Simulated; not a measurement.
## Calculated 14N nuclear quadrupole resonance for P₂HNF₄

Cell: a structure deposited in the COD, ions relaxed with PBE at fixed cell.

Space group P2_1/c (No. 14); a = 8.6900, b = 4.7200, c = 13.8252 Å, β = 120.16°.

| site | Wyckoff | site symmetry | x | y | z |
| --- | --- | --- | --- | --- | --- |
| H | 4e | 1 | 0.9221 | 0.2922 | 0.3559 |
| P5 | 4e | 1 | 0.7159 | 0.3517 | 0.1609 |
| P9 | 4e | 1 | 0.6931 | 0.5804 | 0.3498 |
| N | 4e | 1 | 0.8041 | 0.3899 | 0.3011 |
| F17 | 4e | 1 | 0.6778 | 0.3497 | 0.4305 |
| F21 | 4e | 1 | 0.7346 | 0.0117 | 0.1566 |
| F25 | 4e | 1 | 0.8589 | 0.7478 | 0.4496 |
| F29 | 4e | 1 | 0.8911 | 0.4215 | 0.1531 |

One atom of each set is listed.

Method: Kohn–Sham DFT, r2SCAN, plane waves and PAW, scalar-relativistic, 500 eV cutoff, Γ-centred 3×5×2 k-points, Fermi–Dirac smearing 0.02 eV.

14N: I = 1, Q = 20.44 mb (year-2017 value). Static lattice, zero field.

Problem. Predict the zero-field 14N lines of each site.

Solution. For I = 1 the lines are ν± = (3/4)|C_Q|(1 ± η/3) and ν₀ = |C_Q|η/2.

| site | atoms | V_zz (10²¹ V/m²) | C_Q (MHz) | η | line frequencies (MHz) |
| --- | --- | --- | --- | --- | --- |
| N | 4 | -6.91 | -3.41 | 0.27 | 0.464, 2.33, 2.79 |

At N V_zz stands upright on the plane through its three neighbours (within 1°).

The largest force is 0.7 eV/Å, so the atoms aren't at the calculated equilibrium and relaxing them would move these values. The entry's hydrogen positions were far off; the other atoms hardly move on relaxation.

Time and hardware: the run behind this (32 atoms in its input) took 2.2 min of wall time on one thread of Intel Xeon Platinum 8259CL (Skylake/Cascade Lake). The command was `dft run input.yaml --threads 1 --pin off --max-ram 3072MiB --backend cpu --events-out ev --progress --plain --runs-dir out`. The host was shared with other jobs. The program was a development build.
